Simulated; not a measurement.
# GaBi: band structure with PBE

GaBi:

```
Ga Bi
1.0
     0.00000    2.99922    2.99922
     2.99922    0.00000    2.99922
     2.99922    2.99922    0.00000
Ga Bi
1 1
Direct
  0.00000 0.00000 0.00000
  0.50000 0.50000 0.50000
```

The cell was built by a generator and needn't be a form met in nature.

```json
{
  "Program": "unnamed code",
  "Task": "band structure",
  "Functional": "PBE",
  "Potentials or basis": "built-in PAW",
  "Cutoff": "420 eV (not typed: the program's choice for these potentials)",
  "k mesh": "8 × 8 × 8",
  "Occupations": "fermi-dirac, width 0.05 eV",
  "Spin": "no spin polarisation",
  "Path": "[[\"G\", \"X\", \"W\", \"K\", \"G\", \"L\", \"U\", \"W\", \"L\", \"K\"], [\"U\", \"X\"]]",
  "Points for each segment of the path": "14"
}
```

```json
{
  "Pressure": "-0.1 GPa",
  "Band gap on the k mesh": "none (metal or under the smearing width)"
}
```

Levels at the corners of the path, in eV from the Fermi level:
```csv
point,band 11,band 12,band 13,band 14,band 15,band 16,band 17,band 18
Γ,-12.28,-1.90,0.33,0.33,0.33,5.79,5.79,5.79
X,-10.16,-4.51,-4.20,-2.02,-2.02,3.47,8.30,8.30
W,-10.08,-5.50,-3.54,-3.54,2.12,2.95,6.84,6.84
K,-10.15,-5.65,-4.00,-1.39,-0.72,5.56,6.04,6.41
Γ,-12.28,-1.90,0.33,0.33,0.33,5.79,5.79,5.79
L,-10.68,-6.92,0.71,0.71,2.04,2.37,2.37,2.48
U,-10.15,-5.65,-4.00,-1.39,-0.72,5.56,6.04,6.41
W,-10.08,-5.50,-3.54,-3.54,2.12,2.95,6.84,6.84
L,-10.68,-6.92,0.71,0.71,2.04,2.37,2.37,2.48
K,-10.15,-5.65,-4.00,-1.39,-0.72,5.56,6.04,6.41
U,-10.15,-5.65,-4.00,-1.39,-0.72,5.56,6.04,6.41
X,-10.16,-4.51,-4.20,-2.02,-2.02,3.47,8.30,8.30
```

It took 4.9 s on 2 threads of Intel(R) Xeon(R) Platinum 8259CL CPU @ 2.50GHz (Skylake/Cascade Lake), on a shared host, peak memory 0.42 GiB.

Caveat: spin-orbit coupling is left out, which moves the levels of the heavy elements.
